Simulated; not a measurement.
# TeAu2S3: from a guess to a relaxed structure

Method: DFT PBE, scalar-relativistic, plane waves, PAW. Cutoff 420 eV, Gaussian smearing, Γ-centred meshes. Cell and atoms relax first on a coarse mesh, the cell is then made exact in the group found at 0.06 to 0.08 Å, and last on a converged mesh; the steps can't lower the symmetry of their start. No spin polarisation.

The guess for TeAu2S3 was made by a generator: species swapped into a database cell of Fe2AsS3 (Pm, No. 6), with Au on the Fe sites and Te on the As sites. The dimensions are guesses.

```
Te S Au
1.0
     5.18669    0.00000    0.00000
     0.00000    3.68393    0.00000
    -0.26093    0.00000    6.17150
Te S Au
1 3 2
Direct
  0.69583 0.50000 0.13497
  0.30423 0.50000 0.86669
  0.20891 0.00000 0.36826
  0.78851 0.00000 0.63043
  0.49188 0.50000 0.50725
  0.01063 0.00000 0.99240
```

Energies over the elements count from the elements' standard structures at the same level, with no fitted energy shifts.

Question: What does it relax into?

Answer: The symmetry stays Pm (No. 6). The volume per atom grows by 25.3 %, from 19.7 to 24.6 Å³. The shortest distance goes from 2.46 Å (Au–S) to 2.30 Å (Te–S). The end is written in a standard setting, so origin, axes and order of atoms can differ from the start's. Conventional cell: a = 6.151 Å, b = 3.601 Å, c = 7.276 Å, β = 113.5°. Te is surrounded by 1 S at 2.30 Å; S on its first site is surrounded by 1 Te at 2.30 Å; S on its second site is surrounded by 3 Au at 2.39–2.42 Å; S on its third site has 3 Au at 2.39 Å; Au on its first site is surrounded by 4 S at 2.39 Å; 1 more site not described.

```cif
data_structure
_symmetry_space_group_name_H-M 'P 1'
_symmetry_Int_Tables_number 1
_cell_length_a 6.1512
_cell_length_b 3.6009
_cell_length_c 7.2759
_cell_angle_alpha 90.000
_cell_angle_beta 113.549
_cell_angle_gamma 90.000
_cell_volume 147.74
loop_
_atom_site_label
_atom_site_type_symbol
_atom_site_fract_x
_atom_site_fract_y
_atom_site_fract_z
_atom_site_occupancy
Te1 Te 0.56975 0.50000 0.87414 1
S1 S 0.40520 0.50000 0.10822 1
S2 S 0.86527 0.00000 0.64513 1
S3 S 0.14205 0.00000 0.36351 1
Au1 Au 0.00111 0.50000 0.50190 1
Au2 Au 0.01662 0.00000 0.00710 1
```

Question: How does it come out in energy, and is it a metal?

Answer: The formation energy is +0.07 eV/atom and the gap on the 6×10×6 mesh of the 6-atom cell is 0 eV (a metal).

The separate elements lie lower, so it is unstable against them.

The last run used Gaussian smearing of 0.10 eV. Spin–orbit coupling, which can matter for Au and Te, is left out. The reference forms of S and Te are held partly by dispersion forces, which this level lacks. A structure relaxed within its symmetry needn't be a true minimum.

Wall-clock times with 6 atoms in the input, where recorded: PBE single point (2 runs), 93 s each; PBE cell relaxation (2 runs), 83 s to 10 min each. They ran on one thread of Arm Neoverse V1. Launch command: `dft run input.yaml --threads 1 --pin off --max-ram 2560MiB --backend cpu --events-out ev --progress --plain --runs-dir out`. The times give a sense of scale, and aren't a controlled comparison. The hosts were shared with other jobs. The program was a development build.
